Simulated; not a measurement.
Method: DFT PBE, scalar-relativistic, plane waves, PAW. Each cell gets a short relaxation within its symmetry: 420 eV, a coarse mesh through Γ, smearing of 0.15 eV, at most 16 steps to 0.08 eV/Å and 0.8 GPa. Magnetic atoms start with parallel moments. Energies are free energies per atom, good to about 0.1 eV/atom between metallic cells, end volumes are rough, and groups of ends are read at 0.1 Å.

Two trial cells of CsMnI₃, not yet relaxed:

A.

```
Cs Mn I
1.0
     5.94399    0.00000    0.00000
    -2.97199    5.14765    0.00000
     0.00000    0.00000    6.63941
Cs Mn I
1 1 3
Cartesian
  0.0000 0.0000 3.3197
  0.0000 0.0000 0.0000
  3.0717 0.0000 0.0000
  -1.5358 2.6602 0.0000
  1.4361 2.4875 0.0000
```

B.

```
Cs Mn I
1.0
     5.73301    0.00000    0.00000
     0.00000    5.73301    0.00000
     0.00000    0.00000    7.38592
Cs Mn I
1 1 3
Direct
  0.00000 0.00000 0.50000
  0.50000 0.50000 0.00000
  0.00000 0.50000 0.00000
  0.50000 0.00000 0.00000
  0.00000 0.00000 0.00000
```

Question: Compare their energies before and after the relaxation.

Answer: As given, B is lower by 0.36 eV/atom. Relaxed, A is lower by 0.62 eV/atom, so the order turns round. A goes from P-62m at 40.6 Å³/atom to P-62m at 74.4 Å³/atom and gains 1.23 eV/atom. B goes from P4/mmm at 48.6 Å³/atom to P4/mmm at 62.7 Å³/atom and gains 0.26 eV/atom. The closest pair in A goes from Mn–I at 2.87 Å to Mn–I at 2.58 Å. The closest pair in B goes from Mn–I and I–I at 2.87 Å to Mn–I and I–I at 3.28 Å. At the end: counting I atoms around Cs and Mn (those within 1.25 times the shortest such distance or 1.15 times the sum of covalent radii, 1.27 where that leaves under three), A has Cs 6, Mn 3 and B has Cs 2, Mn 4. The lowest end among all the guesses of this search lies 0.24 eV/atom under the better of the two.

Weakly bound directions are ill-defined at this level, which has no dispersion term (P-62m), and this can change margins and order among such cells. Spin–orbit coupling, which can matter for I, is left out. No Hubbard U is applied to the 3d shell of Mn. Other magnetic orders may lie lower.

Time and hardware: of two of the runs behind this (PBE cell relaxation; inputs of 5 atoms), the shorter took 70 s of wall time and the longer 3.5 min, on one thread of Arm Neoverse V2. Launch command: `dft run input.yaml --threads 1 --pin off --max-ram 2560MiB --backend cpu --events-out ev --progress --plain --runs-dir out`. The hosts were shared, so the times are rough. The program was a development build.
